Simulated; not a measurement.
BaO in the CsCl-type structure

Computed with an electronic-structure code (plane waves, PAW, 420 eV cutoff): PBEsol, scalar-relativistic, no spin polarisation, 10×10×10 k-mesh, Gaussian smearing of 0.05 eV; PAW files: the program's generated set soft_2.

```yaml
crystal:
  lattice:
    - [3.27564, 0.00000, 0.00000]
    - [0.00000, 3.27564, 0.00000]
    - [0.00000, 0.00000, 3.27564]
  atoms:
    - { symbol: Ba, position: [0.00000, 0.00000, 0.00000] }
    - { symbol: O, position: [0.50000, 0.50000, 0.50000] }
```

This is a trial structure: the heavier alkaline earths' oxides and chalcogenides take the rock-salt structure.

The cell is relaxed to zero pressure at this level.

The cell has space group Pm-3m (read at 0.01 Å). In it the stress is 0.00, 0.00, 0.00, 0.00, 0.00, 0.00 GPa and the largest force component 0.000 eV/Å. Each change below starts from this cell, without further relaxation. Stress is in GPa, positive in compression, in the order xx, yy, zz, yz, xz, xy; energies are counted from the cell above.

Task: What happens when atom 1 (Ba) is moved by 0.12 Å along z?

Result: The energy changes by -0.6 meV per cell, and the force on it along the shift is 0.0021 eV/Å (−F/u = -0.02 eV/Å²). Stress: 0.26, 0.26, 0.41, 0.00, 0.00, 0.00. The gap on the mesh goes from 1.75 eV to 1.77 eV.
```tsv
atom	Fx (eV/Å)	Fy	Fz
Ba1	0.000	0.000	0.002
O2	0.000	0.000	-0.002
```

Task: What stress follows from an engineering strain of 3 % in xx, atoms carried along?

Result: -6.91, -0.16, -0.16, 0.00, 0.00, 0.00 GPa; the energy changes by 23.3 meV per cell. The gap on the mesh goes from 1.75 eV to 1.72 eV.
The change of the stress over the strain gives a clamped-atom stiffness of about 230 GPa for this component, a secant value that lies under the elastic constant in tension and over it in compression, by several per cent for each per cent of strain.
In a harmonic crystal the energy would rise by V(½Cε² − σ₀ε), with σ₀ the stress of the unstrained cell, = 22.7 meV, which matches.

Kohn–Sham gaps of semilocal functionals lie under measured ones, often by a third or more. Scalar-relativistic only: spin–orbit splittings of the heavy atoms' levels are missing.

Run times: 3 timed runs behind this (PBEsol single point; inputs of 2 atoms) took 1.6 to 2.9 s of wall time each, on 4 threads (processor not recorded). The program was a development build.
